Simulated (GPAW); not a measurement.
**TaTe in GPAW: convergence with grid spacing (A)**

Input of the first run (grid spacing (A) 0.26); the others differ in this setting and in those tied to it:

File run.py:

```python
from ase.dft.bandgap import bandgap
from ase.io import read, write
from gpaw import GPAW

atoms = read('POSCAR')

calc = GPAW(mode='fd',
            h=0.26,
            xc='PBE',
            kpts={'size': (7, 7, 7), 'gamma': True},
            occupations={'name': 'fermi-dirac', 'width': 0.05},
            nbands=20,
            convergence={'density': 1e-05, 'energy': 1e-05},
            maxiter=100,
            txt='gpaw.txt')
atoms.calc = calc
energy = atoms.get_potential_energy()
forces = atoms.get_forces()
calc.write('gs.gpw')
write('result.traj', atoms)
print(f'Energy: {energy:.6f} eV')
print('Forces (eV/A):')
print(forces.round(4))
print('Fermi level:', round(calc.get_fermi_level(), 4), 'eV')
print(f'Gap: {bandgap(calc)[0]:.4f} eV, direct: {bandgap(calc, direct=True)[0]:.4f} eV')
```

The input POSCAR:

```
TaTe
1.0
    3.6169455900      0.0000000000      0.0000000000
    0.0000000000      3.6169455900      0.0000000000
    0.0000000000      0.0000000000      3.6169455900
Ta Te
1 1
Direct
    0.0000000000      0.0000000000      0.0000000000
    0.5000000000      0.5000000000      0.5000000000
```

Potentials or basis: GPAW PAW data sets (gpaw-data 1.2.1), fd.

Launch:

```bash
$ OMP_NUM_THREADS=1 python run.py
```

The cell was built by a generator and needn't be a form met in nature.

Hardware: 1 thread of Arm Neoverse V2 (shared host).

The values tried are 0.26, 0.23, 0.2, 0.18, 0.16, 0.14, 0.12, loosest first. From which on does the energy stay within 1 meV/atom of the tightest run that finished?

From 0.16 on.

```tsv
grid spacing (A)	energy less the tightest run, at zero smearing (meV/atom)	SCF cycles	CPU time (s)	peak memory (GiB)
0.26	-10.65	13	8.9	0.14
0.23	-3.82	12	17	0.18
0.2	-2.21	13	31	0.25
0.18	-2.21	13	32	0.25
0.16	-0.62	12	47	0.35
0.14	-0.62	12	47	0.34
0.12	0.00	14	120	0.67
```

The tightest run that finished is the yardstick and may itself not be fully converged.

Caveat, for the tightest run too: the real-space grid adds noise to forces. The run has no spin-orbit coupling, so splittings on Ta, Te are missing.
